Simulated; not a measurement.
# Ti4NO3: competing structures

Theory: DFT PBE, scalar-relativistic, plane waves, PAW. All cells share a 420 eV cutoff and Γ-centred k meshes spaced at most about 0.3 Å⁻¹ (about 0.25 or finer for metals, 2π included). No cell keeps a magnetic moment.

Energies over the elements count from the elements' standard structures at the same level (N₂, O₂ as molecules), with no fitted energy shifts.

All energies are static (0 K, no zero-point motion). The comparison covers the computed candidates alone. The k mesh leaves some 4 meV/atom of noise in the energy of each metallic cell.

Invented guesses were relaxed alike, and ends that match in structure were merged. ΔE counts from the first row. Coordination counts N or O atoms around Ti (for each partner element, those within 1.25 times its shortest distance or 1.15 times the sum of covalent radii, where it is the nearest in units of that sum or under 1.3). The ends were matched against large subsets of the Crystallography Open Database and the Materials Project, so a missing match doesn't prove that a structure is unreported.

| # | reached from | type and space group | atoms | Å³/atom | coordination | ΔE (meV/atom) | gap on mesh (eV) | in databases |
| --- | --- | --- | --- | --- | --- | --- | --- | --- |
| 1 | N and O ordered on tungsten carbide sites | P-6m2 (No. 187) | 8 | 9.8 | Ti 6 | 0 | 0.00 | no match |
| 2 | N and O ordered on rock salt sites | P4/mmm (No. 123) | 8 | 9.8 | Ti 6 | 47 | 0.00 | no match |
| 3 | N and O ordered on rock salt sites | Pm-3m (No. 221) | 8 | 9.7 | Ti 6 | 50 | 0.00 | no match |

The lowest: Space group P-6m2 (No. 187), hexagonal, a = 2.850 Å, c = 11.151 Å. Ti on its first site has 6 O at 2.15–2.17 Å and 8 Ti at 2.82–2.85 Å; Ti on its second site has 3 N at 2.11 Å, 3 O at 2.20 Å, 1 Ti at 2.65 Å and 7 Ti at 2.84–2.85 Å; N is surrounded by 6 Ti at 2.11 Å; around O on a site of symmetry 3m lie 6 Ti at 2.15–2.20 Å; around O on a site of symmetry -6m2 lie 6 Ti at 2.17 Å. Its energy over the elements is −2.20 eV/atom. It lies below the elements, which doesn't yet make it stable against other compounds or structures. An observed structure of this formula, if there is one, may be missing.

```cif
data_structure
_symmetry_space_group_name_H-M 'P 1'
_symmetry_Int_Tables_number 1
_cell_length_a 2.8495
_cell_length_b 2.8495
_cell_length_c 11.1512
_cell_angle_alpha 90.000
_cell_angle_beta 90.000
_cell_angle_gamma 120.000
_cell_volume 78.41
loop_
_atom_site_label
_atom_site_type_symbol
_atom_site_fract_x
_atom_site_fract_y
_atom_site_fract_z
_atom_site_occupancy
Ti1 Ti 0.66667 0.33333 0.62632 1
Ti2 Ti 0.66667 0.33333 0.37368 1
Ti3 Ti 0.66667 0.33333 0.88097 1
Ti4 Ti 0.66667 0.33333 0.11903 1
N1 N 0.00000 0.00000 0.00000 1
O1 O 0.00000 0.00000 0.75036 1
O2 O 0.00000 0.00000 0.24964 1
O3 O 0.00000 0.00000 0.50000 1
```

The second: Space group P4/mmm (No. 123), tetragonal, a = 3.020 Å, c = 8.569 Å. Ti on a site of symmetry 4mm is surrounded by 1 N at 2.06 Å and 5 O at 2.14–2.23 Å; Ti on a site of symmetry 4/mmm has 4 N at 2.14 Å and 2 O at 2.15 Å; N is surrounded by 6 Ti at 2.06–2.14 Å; O on a site of symmetry 4mm is surrounded by 6 Ti at 2.14–2.15 Å; 2 more sites not described. Counting N or O atoms around Ti, the first and the second both have Ti 6. Cells relaxed within their symmetry can be saddle points.

Space group P4/mmm (No. 123). a = 3.020 Å, b = 3.020 Å, c = 8.569 Å, α = 90.00°, β = 90.00°, γ = 90.00°
```tsv
atom	site	symmetry	x	y	z
Ti	2g	4mm	0.0000	0.0000	0.7599
Ti	1c	4/mmm	0.5000	0.5000	0.0000
Ti	1d	4/mmm	0.5000	0.5000	0.5000
N	1a	4/mmm	0.0000	0.0000	0.0000
O	2h	4mm	0.5000	0.5000	0.2507
O	1b	4/mmm	0.0000	0.0000	0.5000
```

Some types were kept out of the candidates beforehand, so the set may lack a known form.
